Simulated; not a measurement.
**SrBr₂ (MoSi2-type structure)**

The computed numbers are results of PBE, scalar-relativistic (no spin polarisation) in a plane-wave PAW code at 420 eV, Γ-centred 12×12×12 mesh, 0.05 eV Gaussian smearing. The datasets are the program's generated set soft_2.

```xyz
3
Lattice="-1.9400 1.9400 7.1687 1.9400 -1.9400 7.1687 1.9400 1.9400 -7.1687" Properties=species:S:1:pos:R:3 pbc="T T T"
Sr    0.0000    0.0000    0.0000
Br    0.0000    0.0000    5.4436
Br    0.0000    0.0000    8.8938
```

The start was a prototype's sites filled with these elements. The Crystallography Open Database lists the compound in space groups Pnma, P4/n, so this is a trial structure.

The cell has space group I4/mmm (read at 0.01 Å). In it the stress is 0.00, 0.00, 0.00, 0.00, 0.00, 0.00 GPa and the largest force component 0.001 eV/Å. Each change below starts from this cell, without further relaxation. Stress is in GPa, positive in compression, in the order xx, yy, zz, yz, xz, xy; energies are counted from the cell above.

Q: One atom was moved along a Cartesian axis, and these forces appeared. Which atom, and about how far?
```
atom  Fx (eV/Å)     Fy      Fz
 Sr1     -0.171  0.000   0.000
 Br2      0.085  0.000  -0.020
 Br3      0.085  0.000   0.020
```

A: Atom 1 (Sr) is moved by 0.12 Å along x; the energy changes by 10.1 meV per cell.

Q: What stress follows from an engineering strain of -1 % in yz, atoms carried along?

A: 0.00, 0.00, 0.01, 0.04, 0.00, 0.00 GPa; the energy changes by 0.1 meV per cell.
The change of the stress over the strain gives a clamped-atom stiffness of about 4.1 GPa for this component.

Q: What stress follows from an engineering strain of 2 % in xy, atoms carried along?

A: 0.01, 0.01, 0.02, 0.00, 0.00, -0.15 GPa; the energy changes by 1.0 meV per cell.
The change of the stress over the strain gives a clamped-atom stiffness of about 7.3 GPa for this component.

Q: All atoms and the cell are disturbed at random:
```
CELL_PARAMETERS angstrom
-1.95298 1.89971 7.09595
1.97692 -1.94138 7.11370
1.95409 1.94249 -7.10722
ATOMIC_POSITIONS crystal
Sr 0.99153 0.00041 0.99650
Br 0.37361 0.37492 0.99556
Br 0.63487 0.62467 0.00794
```
Give the energy change, the stress and the forces.

A: 23.4 meV per cell; stress -1.00, 0.39, -1.28, 0.00, -0.02, -0.01 GPa. The gap on the mesh goes from 3.20 eV to 3.26 eV.
```tsv
atom	Fx (eV/Å)	Fy	Fz
Sr1	-0.020	0.038	0.183
Br2	0.014	-0.017	0.161
Br3	0.006	-0.021	-0.344
```

Q: All atoms and the cell are disturbed at random:
```
CELL_PARAMETERS angstrom
-1.96409 1.88521 7.21736
1.91909 -1.92990 7.21728
1.99833 1.96413 -7.22946
ATOMIC_POSITIONS crystal
Sr 0.00506 0.99794 0.00066
Br 0.36830 0.38778 0.99981
Br 0.62664 0.61428 0.99953
```
Give the energy change, the stress and the forces.

A: 10.3 meV per cell; stress -0.67, 0.37, -0.69, -0.06, 0.09, -0.13 GPa. The gap on the mesh goes from 3.20 eV to 3.25 eV.
| atom | Fx (eV/Å) | Fy | Fz |
| --- | --- | --- | --- |
| Sr1 | 0.021 | -0.029 | -0.092 |
| Br2 | -0.029 | 0.028 | 0.182 |
| Br3 | 0.008 | 0.001 | -0.089 |

1 move too small to change the energy by 0.15 meV is left out.

Kohn–Sham gaps of semilocal functionals lie under measured ones, often by a third or more. The structure is built of weakly bound layers, and this functional has no dispersion term, so their spacing and all that hangs on it (volume, the soft elastic constants, low modes, dielectric constants) are poorly given.

Timing: 6 timed runs behind this (PBE single point; inputs of 3 atoms) took 15 to 88 s of wall time each (median 43 s), on 2 threads of Arm Neoverse V1. Launch command: `dft run input.yaml --threads 2 --pin off --max-ram 2662MiB --backend cpu --events-out ev --progress --plain --runs-dir out`. The hosts were shared, so the times are rough. The program was a development build.
